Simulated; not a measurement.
Cu Kα1 powder pattern (kinematic, no thermal factors).
2θ (°) (relative intensity): 21.19 (1), 24.50 (100), 28.27 (1), 28.40 (3), 35.66 (2), 40.51 (48), 40.60 (25), 41.12 (1), 47.83 (14), 47.99 (32), 58.48 (3), 58.76 (8), 64.49 (11), 64.62 (6), 73.62 (7), 73.80 (16), 78.81 (2), 79.05 (3), 79.17 (7), 87.63 (4), 87.87 (3)

The pattern is computed from a structure relaxed with DFT PBE, scalar-relativistic, plane waves, PAW. No spin polarisation. Its elements are Cd, Te, Zn.

Problem. Give the structure.

Solution. Zn₃CdTe₄.
Space group P-4m2 (No. 115). a = 4.441 Å, b = 4.441 Å, c = 12.615 Å, α = 90.00°, β = 90.00°, γ = 90.00°
```
atom  site  symmetry       x       y       z
  Zn    2e      2mm. 0.0000  0.0000  0.7596
  Zn    1b      -4m2  0.5000  0.5000  0.0000
  Cd    1c      -4m2  0.5000  0.5000  0.5000
  Te    2g      2mm. 0.5000  0.0000  0.8798
  Te    2g      2mm. 0.5000  0.0000  0.3599
```

A pattern alone doesn't exclude other cells with like lines; this is the one computed.

It was reached by relaxing an invented guess, and it needn't be the stable form of this composition.

Wall time of the runs with 8 atoms in the input, where recorded: PBE cell relaxation, 3 min; PBE single point, 6.8 min. They ran on one thread of Intel Xeon Platinum 8259CL (Skylake/Cascade Lake). Each time covers all that its run computed. The hosts were shared with other jobs. The program was a development build.
